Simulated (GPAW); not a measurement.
# MoP (Fm-3m) in GPAW: convergence with bands over the usual count

Aim: find how far bands over the usual count must go before the results for MoP settle, at PBE. This setting moves, with any that are tied to it; all else stays.

All numbers are computed with GPAW 26.7.0; they aren't measurements. Logs are shortened: lines on timing, memory, paths and dates and some standing lists are left out, and cuts for length are marked. The log counts tension as positive stress, the text compression.

## (1) Starting point

Symmetry: Fm-3m, No. 225, cubic system. Conventional cell: a = 4.951 Å, b = 4.951 Å, c = 4.951 Å, α = 90.00°, β = 90.00°, γ = 90.00°. Mo (site symmetry m-3m) has 6 P at 2.48 Å as nearest neighbours. Around P (site symmetry m-3m) lie 6 Mo at 2.48 Å.

The cell was built by a generator and needn't be a form met in nature.

## (2) With bands over the usual count 0.72

run.py

```python
from ase import Atoms
from ase.dft.bandgap import bandgap
from ase.io import write
from ase.units import GPa
from gpaw import GPAW, PW

atoms = Atoms(['Mo', 'P'],
              cell=[[0.0, 2.47573, 2.47573],
                    [2.47573, 0.0, 2.47573],
                    [2.47573, 2.47573, 0.0]],
              scaled_positions=[[0.5, 0.5, 0.5],
                                [0.0, 0.0, 0.0]],
              pbc=True)

calc = GPAW(mode=PW(600),
            xc='PBE',
            kpts={'size': (9, 9, 9), 'gamma': True},
            occupations={'name': 'fermi-dirac', 'width': 0.05},
            nbands=14,
            convergence={'density': 1e-05, 'energy': 1e-05},
            maxiter=100,
            txt='gpaw.txt')
atoms.calc = calc
energy = atoms.get_potential_energy()
forces = atoms.get_forces()
stress = atoms.get_stress()
calc.write('gs.gpw')
write('result.traj', atoms)
print(f'Energy: {energy:.6f} eV')
print('Forces (eV/A):')
print(forces.round(4))
print('Stress (GPa):', (stress / GPa).round(3))
print('Fermi level:', round(calc.get_fermi_level(), 4), 'eV')
print(f'Gap: {bandgap(calc)[0]:.4f} eV, direct: {bandgap(calc, direct=True)[0]:.4f} eV')
```

Potentials or basis: GPAW PAW data sets (gpaw-data 1.2.1), pw.

Run with:

```sh
OMP_NUM_THREADS=1 python run.py
```

Wall time 10 s (1 thread of Arm Neoverse V1, shared host); peak memory 0.14 GiB.

What came out:

```yaml
Free_energy: -16.6474 eV
Pressure: 0.4 GPa
Band_gap_on_the_k_mesh: none (metal or under the smearing width)
```

## (3) With bands over the usual count 0.8

Changes to run.py since step 2:

```diff
@@ -18,3 +18,3 @@
             occupations={'name': 'fermi-dirac', 'width': 0.05},
-            nbands=14,
+            nbands=16,
             convergence={'density': 1e-05, 'energy': 1e-05},
```

Potentials or basis: GPAW PAW data sets (gpaw-data 1.2.1), pw.

Run with:

```sh
OMP_NUM_THREADS=1 python run.py
```

It took 11 s on 1 thread of Arm Neoverse V1, shared host; peak memory 0.14 GiB.

Results (log left out):

- Free energy: -16.6474 eV
- Pressure: 0.4 GPa
- Band gap on the k mesh: none (metal or under the smearing width)

## (4) With bands over the usual count 0.9

Changes to run.py since step 3:

```diff
@@ -18,3 +18,3 @@
             occupations={'name': 'fermi-dirac', 'width': 0.05},
-            nbands=16,
+            nbands=18,
             convergence={'density': 1e-05, 'energy': 1e-05},
```

Run with:

```sh
OMP_NUM_THREADS=1 python run.py
```

Run time: 12 s. Hardware: 1 thread of Arm Neoverse V1, shared host; peak memory 0.15 GiB.

Results (log left out):

| Quantity | Value |
| --- | --- |
| Free energy | -16.6474 eV |
| Pressure | 0.4 GPa |
| Band gap on the k mesh | none (metal or under the smearing width) |

## (5) With bands over the usual count 1

Changes to run.py since step 4:

```diff
@@ -18,3 +18,3 @@
             occupations={'name': 'fermi-dirac', 'width': 0.05},
-            nbands=18,
+            nbands=20,
             convergence={'density': 1e-05, 'energy': 1e-05},
```

Run with:

```sh
OMP_NUM_THREADS=1 python run.py
```

Wall time 13 s (1 thread of Arm Neoverse V1, shared host); peak memory 0.15 GiB.

Results (log left out):

* Free energy: -16.6474 eV
* Pressure: 0.4 GPa
* Band gap on the k mesh: none (metal or under the smearing width)

## (6) With bands over the usual count 1.3

Changes to run.py since step 5:

```diff
@@ -18,3 +18,3 @@
             occupations={'name': 'fermi-dirac', 'width': 0.05},
-            nbands=20,
+            nbands=26,
             convergence={'density': 1e-05, 'energy': 1e-05},
```

Potentials or basis: GPAW PAW data sets (gpaw-data 1.2.1), pw.

Run with:

```sh
OMP_NUM_THREADS=1 python run.py
```

Run time: 16 s. Hardware: 1 thread of Arm Neoverse V1, shared host; peak memory 0.15 GiB.

It converged, with:

* Free energy: -16.6474 eV
* Pressure: 0.4 GPa
* Band gap on the k mesh: none (metal or under the smearing width)

## (7) With bands over the usual count 1.7

Changes to run.py since step 6:

```diff
@@ -18,3 +18,3 @@
             occupations={'name': 'fermi-dirac', 'width': 0.05},
-            nbands=26,
+            nbands=33,
             convergence={'density': 1e-05, 'energy': 1e-05},
```

Run with:

```sh
OMP_NUM_THREADS=1 python run.py
```

Wall time 20 s (1 thread of Arm Neoverse V1, shared host); peak memory 0.15 GiB.

Results (log left out):

```yaml
Free_energy: -16.6474 eV
Pressure: 0.4 GPa
Band_gap_on_the_k_mesh: none (metal or under the smearing width)
```

## (8) With bands over the usual count 2.5

Changes to run.py since step 7:

```diff
@@ -18,3 +18,3 @@
             occupations={'name': 'fermi-dirac', 'width': 0.05},
-            nbands=33,
+            nbands=49,
             convergence={'density': 1e-05, 'energy': 1e-05},
```

Potentials or basis: GPAW PAW data sets (gpaw-data 1.2.1), pw.

Run with:

```sh
OMP_NUM_THREADS=1 python run.py
```

gpaw.txt:

```text
__  _  _
 | _ |_)|_||  |
 |__||  | ||/\| - 26.7.0

Input parameters:
  mode=PW(ecut=600.0),
  convergence={'density': 1e-05, 'energy': 1e-05},
  kpts=MonkhorstPack(size=(9, 9, 9), gamma=True),
  maxiter=100,
  nbands=49,
  occupations=Occupations(name='fermi-dirac', width=0.05),
  xc=XC(name='PBE')

Diagonalizing LCAO Hamiltonian
Converting LCAO to pw mode

               Mo

       P

Atoms  # Å, Bohr magnetons
|   | symbol |        x |        y |        z |    initial magnetic moments |
|---|--------|----------|----------|----------|-----------------------------|
| 0 |     Mo | 2.475730 | 2.475730 | 2.475730 | ( 0.0000,  0.0000,  0.0000) |
| 1 |      P | 0.000000 | 0.000000 | 0.000000 | ( 0.0000,  0.0000,  0.0000) |

Unit cell  # Å
| periodic |        x |        y |        z |  lengths |    angles |
|----------|----------|----------|----------|----------|-----------|
|      yes | 0.000000 | 2.475730 | 2.475730 | 3.501211 | 60.000000 |
|      yes | 2.475730 | 0.000000 | 2.475730 | 3.501211 | 60.000000 |
|      yes | 2.475730 | 2.475730 | 0.000000 | 3.501211 | 60.000000 |

Number of symmetries: 48
Symmetry operations  # r_c * U_cc + t_c -> r_c
|    | kind |            matrix            |
|----|------|------------------------------|
|  0 |  σ   |  1, 0, 0,  1, 0,-1,  1,-1, 0 |
|  1 |  C2  |  1, 0, 0,  1,-1, 0,  1, 0,-1 |
|  2 |  E   |  1, 0, 0,  0, 1, 0,  0, 0, 1 |
|  3 |  σ   |  1, 0, 0,  0, 0, 1,  0, 1, 0 |
|  4 |  C4  |  1, 0,-1,  1, 0, 0,  1,-1, 0 |
|  5 |  S6  |  1, 0,-1,  1,-1, 0,  1, 0, 0 |
|  6 |  σ   |  1, 0,-1,  0, 1,-1,  0, 0,-1 |
|  7 |  C3  |  1, 0,-1,  0, 0,-1,  0, 1,-1 |
|  8 |  S6  |  1,-1, 0,  1, 0, 0,  1, 0,-1 |
|  9 |  C4  |  1,-1, 0,  1, 0,-1,  1, 0, 0 |
| 10 |  C3  |  1,-1, 0,  0,-1, 1,  0,-1, 0 |
| 11 |  σ   |  1,-1, 0,  0,-1, 0,  0,-1, 1 |
| 12 |  σ   |  0, 1, 0,  1, 0, 0,  0, 0, 1 |
| 13 |  C4  |  0, 1, 0,  0, 1,-1, -1, 1, 0 |
| 14 |  C3  |  0, 1, 0,  0, 0, 1,  1, 0, 0 |
| 15 |  S6  |  0, 1, 0, -1, 1, 0,  0, 1,-1 |
| 16 |  C2  |  0, 1,-1,  1, 0,-1,  0, 0,-1 |
| 17 |  σ   |  0, 1,-1,  0, 1, 0, -1, 1, 0 |
| 18 |  S4  |  0, 1,-1,  0, 0,-1,  1, 0,-1 |
| 19 |  C4  |  0, 1,-1, -1, 1, 0,  0, 1, 0 |
| 20 |  C3  |  0, 0, 1,  1, 0, 0,  0, 1, 0 |
| 21 |  σ   |  0, 0, 1,  0, 1, 0,  1, 0, 0 |
| 22 |  S6  |  0, 0, 1,  0,-1, 1, -1, 0, 1 |
| 23 |  C4  |  0, 0, 1, -1, 0, 1,  0,-1, 1 |
| 24 |  S4  |  0, 0,-1,  1, 0,-1,  0, 1,-1 |
| 25 |  C3  |  0, 0,-1,  0, 1,-1,  1, 0,-1 |
| 26 |  C2  |  0, 0,-1,  0,-1, 0, -1, 0, 0 |
| 27 |  S6  |  0, 0,-1, -1, 0, 0,  0,-1, 0 |
| 28 |  S4  |  0,-1, 1,  1,-1, 0,  0,-1, 0 |
| 29 |  C4  |  0,-1, 1,  0, 0, 1, -1, 0, 1 |
| 30 |  C2  |  0,-1, 1,  0,-1, 0,  1,-1, 0 |
| 31 |  σ   |  0,-1, 1, -1, 0, 1,  0, 0, 1 |
| 32 |  C3  |  0,-1, 0,  1,-1, 0,  0,-1, 1 |
| 33 |  S6  |  0,-1, 0,  0, 0,-1, -1, 0, 0 |
| 34 |  S4  |  0,-1, 0,  0,-1, 1,  1,-1, 0 |
| 35 |  C2  |  0,-1, 0, -1, 0, 0,  0, 0,-1 |
| 36 |  C2  | -1, 1, 0,  0, 1, 0,  0, 1,-1 |
| 37 |  S6  | -1, 1, 0,  0, 1,-1,  0, 1, 0 |
| 38 |  S4  | -1, 1, 0, -1, 0, 1, -1, 0, 0 |
| 39 |  C3  | -1, 1, 0, -1, 0, 0, -1, 0, 1 |
| 40 |  S6  | -1, 0, 1,  0, 0, 1,  0,-1, 1 |
| 41 |  C2  | -1, 0, 1,  0,-1, 1,  0, 0, 1 |
| 42 |  C3  | -1, 0, 1, -1, 1, 0, -1, 0, 0 |
| 43 |  S4  | -1, 0, 1, -1, 0, 0, -1, 1, 0 |
| 44 |  C2  | -1, 0, 0,  0, 0,-1,  0,-1, 0 |
| 45 |  i   | -1, 0, 0,  0,-1, 0,  0, 0,-1 |
| 46 |  σ   | -1, 0, 0, -1, 1, 0, -1, 0, 1 |
| 47 |  C2  | -1, 0, 0, -1, 0, 1, -1, 1, 0 |

BZ-sampling:
  Number of BZ points: 729
  Number of IBZ points: 35

  Monkhorst-Pack size: [9, 9, 9]
  Monkhorst-Pack shift: [0, 0, 0]

K-points  # in reciprocal-cell coordinates
|     |                                coordinates |     weight |
|-----|--------------------------------------------|------------|
|   0 | (  0.00000000,   0.00000000,   0.00000000) | 0.00137174 |
|   1 | (  0.11111111,   0.11111111,   0.00000000) | 0.00823045 |
|   2 | (  0.11111111,   0.11111111,   0.11111111) | 0.01097394 |
|   3 | (  0.22222222,   0.11111111,   0.11111111) | 0.01646091 |
|   4 | (  0.22222222,   0.22222222,   0.00000000) | 0.00823045 |
|   5 | (  0.22222222,   0.22222222,   0.11111111) | 0.03292181 |
|   6 | (  0.22222222,   0.22222222,   0.22222222) | 0.01097394 |
|   7 | (  0.33333333,   0.22222222,   0.11111111) | 0.03292181 |
|   8 | (  0.33333333,   0.22222222,   0.22222222) | 0.03292181 |
|   9 | (  0.33333333,   0.33333333,  -0.33333333) | 0.01646091 |
| ... |                                            |            |
|  34 | (  0.44444444,   0.44444444,   0.44444444) | 0.01097394 |

Plane wave coefficients: 1022
Cutoff: 600.0 eV

Spin-components: 1 (collinear spins)
Bands:           49
Projectors:      11
Spin-degeneracy: 2
Datatype:        complex128

Parallelization:
  kpt:    1
  domain: 1
  band:   1

Density:
  Valence electrons: 19.0
  Components: 1
  Grid points: [20 20 20]
  Charge: 0.0  # |e|

Potential:
  Grid points: [20 20 20]

species:
  Mo:
    name:    Molybdenum
    Z:       42.0
    valence: 14
    core:    28
    charge:  0.0  # [|e|]
    compensation charges:
      type: gauss
      rc: 0.38  # [Å]
      lmax: 2
    cutoffs:
      filter: 2.16  # [Å]
      core: 1.42  # [Å]
    projectors
    | kind |    occ | energy [eV] | rcut [Å] |
    |------|--------|-------------|----------|
    |   4s |  2.000 |     -64.307 |    1.238 |
    |   5s |  1.000 |      -4.084 |    1.238 |
    |   4p |  6.000 |     -38.491 |    1.296 |
    |   5p |  0.000 |      -1.044 |    1.296 |
    |   4d |  5.000 |      -3.754 |    1.296 |
    |    d |        |      23.458 |    1.296 |

    Using partial waves for Mo as LCAO basis

  P:
    name:    Phosphorus
    Z:       15.0
    valence: 5
    core:    10
    charge:  0.0  # [|e|]
    compensation charges:
      type: gauss
      rc: 0.30  # [Å]
      lmax: 2
    cutoffs:
      filter: 1.69  # [Å]
      core: 1.81  # [Å]
    projectors
    | kind |    occ | energy [eV] | rcut [Å] |
    |------|--------|-------------|----------|
    |   3s |  2.000 |     -13.968 |    0.953 |
    |   3p |  3.000 |      -5.506 |    0.953 |
    |    s |        |      13.244 |    0.953 |
    |    p |        |      21.705 |    0.953 |
    |    d |        |       0.000 |    0.953 |

    Using partial waves for P as LCAO basis

Reference energy: -119436.986290  # eV

eigensolver:
  PPCG
  Converge bands: occupied
  niter=2

density mixing:
  MSR1-Mixer
  Pratt-step length: 0.05
  Maximum mixing coefficient: 0.75
  Old densities: 10
  SVD Regularization: 0.005
  Good broyden scale: 1.0
  Trust region scale: 1.0
  Backstep threshold: 4.0
  History deletion threshold: 6.0
  Fourier metric: weight=20.0, sigma=0.015

occupation numbers:
  Fermi-Dirac:
    width: 0.0500  # eV

poisson solver:
  ecut: 4800.0  # eV

xc functional:
  name: PBE with 2 nearest neighbor stencil

convergence criteria:
- Maximum integral of absolute [dens]ity change: 1e-05 electrons / valence electron
- Maximum [total energy] change in last 3 cyles: 1e-05 eV / valence electron
- Maximum integral of absolute [eigenst]ate change: 4e-08 eV^2 / valence electron
maximum number of iterations: 100

SCF iterations
|iter     | |      energy | eigst |  dens |
|---------|-|-------------|-------|-------|
|iter:   1| |  -17.549629 | +0.84 |       |
|iter:   2| |  -17.514367 | -1.59 | -0.98 |
|iter:   3| |  -17.102222 | -2.22 | -1.02 |
|iter:   4| |  -16.635043 | -3.41 | -1.19 |
|iter:   5| |  -16.636841 | -4.32 | -2.04 |
|iter:   6| |  -16.635926 | -5.66 | -2.52 |
|iter:   7| |  -16.635945 | -6.92 | -3.31 |
|iter:   8| |  -16.635945c| -7.86c| -4.40 |
|iter:   9| |  -16.635945c| -7.95c| -4.78 |
|iter:  10| |  -16.635945c| -9.20c| -5.82c|

Converged in 10 steps
Energy contributions relative to reference atoms: (reference = -119436.986290)

Energy contributions:
  Kinetic:          -4.691312
  Coulomb:           1.720986
  Zero:             -0.371376
  External:          0.000000
  Xc:              -13.282762
  Entropy:          -0.022963
  Spinorbit:         0.000000
  ----------------------------
  Free energy:     -16.647427
  Extrapolated:    -16.635945

dipole moment: (-13.354775, -13.354775, -13.354775)  # |e|*Ang

Fermi level: 11.887
Eigenvalues  # (at kpt = [0.000, 0.000, 0.000])
| band index |      eig [eV] | occ [0-2] |
|------------|---------------|-----------|
|          0 |       -49.566 |     2.000 |
|        ... |               |           |
|          5 |         9.565 |     2.000 |
|          6 |         9.565 |     2.000 |
|          7 |         9.565 |     2.000 |
|          8 |        10.010 |     2.000 |
|          9 |        10.010 |     2.000 |
|         10 |        11.660 |     1.979 |
[... 8 lines left out ...]
|         19 |        29.439 |     0.000 |
|         20 |        29.695 |     0.000 |
|        ... |               |           |
|         48 |        63.429 |     0.000 |

No gap
No difference between direct/indirect transitions

Forces  # eV/Ang
|        x |        y |       z |
|----------|----------|---------|
| -0.00000 | -0.00000 | 0.00000 |  # Mo   0
| -0.00000 | -0.00000 | 0.00000 |  # P    1

Stress tensor  # eV/Ang^3
|         x |         y |         z |
|-----------|-----------|-----------|
| -0.002345 | -0.000000 |  0.000000 |
| -0.000000 | -0.002345 | -0.000000 |
|  0.000000 | -0.000000 | -0.002345 |

# Writing to gs.gpw (mode='')
```

Run time: 28 s. Hardware: 1 thread of Arm Neoverse V1, shared host; peak memory 0.16 GiB.

Results:

```yaml
Free_energy: -16.6474 eV
Pressure: 0.4 GPa
Band_gap_on_the_k_mesh: none (metal or under the smearing width)
```

## (9) The series at a glance

```
bands over the usual count  energy less the tightest run, at zero smearing (meV/atom)  SCF cycles  CPU time (s)  peak memory (GiB)
                      0.72                                                       0.00          10            10               0.14
                       0.8                                                       0.00           9            11               0.14
                       0.9                                                       0.00           9            12               0.15
                         1                                                       0.00           9            13               0.15
                       1.3                                                       0.00           9            16               0.15
                       1.7                                                       0.00           9            20               0.15
                       2.5                                                       0.00          10            28               0.16
```

Against the tightest run, the energy stays within 1 meV/atom from 0.72 on. The tightest run that finished is the yardstick and may itself not be fully converged.
